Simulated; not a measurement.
This run works on a generated trial structure, not on a known crystal.

Input and command of a plane-wave DFT calculation:

```yaml
crystal:
  lattice:
    - [4.5166840999, 0.0, 0.0]
    - [0.0, 4.3792223793, 0.0]
    - [-0.0480951435, 0.0, 12.5351569977]
  atoms:
    - { symbol: Sn, position: [0.2396166186, 0.75, 0.6344585186] }
    - { symbol: Sn, position: [0.7603833814, 0.25, 0.3655414814] }
    - { symbol: Ge, position: [0.322186317, 0.75, 0.1322444308] }
    - { symbol: Ge, position: [0.677813683, 0.25, 0.8677555692] }
    - { symbol: Te, position: [0.2651672037, 0.75, 0.8778095178] }
    - { symbol: Te, position: [0.2498309211, 0.75, 0.3642206256] }
    - { symbol: Te, position: [0.7348327963, 0.25, 0.1221904822] }
    - { symbol: Te, position: [0.7501690789, 0.25, 0.6357793744] }
basis:
  ecutwfc: 420
kpoints:
  mp_grid: { grid: [8, 8, 4] }
hamiltonian:
  xc: pbe
scf:
  occupations: { method: gaussian, width: 0.02 }
output:
  forces: true
  stress: true
  eigenvalues: true
  write_density: true
  write_potential: true
  elf: true
  volumetric_format: npy
relax:
  adjacent_minimum: "off"
  f_tol: 0.01
  max_steps: 80
  cell: { stress_tol: 0.05 }
```

```bash
dft run input.yaml --threads 1 --pin off --max-ram 2560MiB --backend cpu --events-out ev --progress --plain --runs-dir out
```

Processor: Intel(R) Xeon(R) Processor @ 2.50GHz (Skylake/Cascade Lake), 1 thread, on a host shared with other jobs.

Q: Estimate time, memory and problem size.

A: About 28 min, peak memory 1.3 GiB. It solves 72 bands at 90 k points (after reduction by symmetry) with about 4857 plane waves (on the last cell), in 55 SCF iterations over 9 ionic steps.
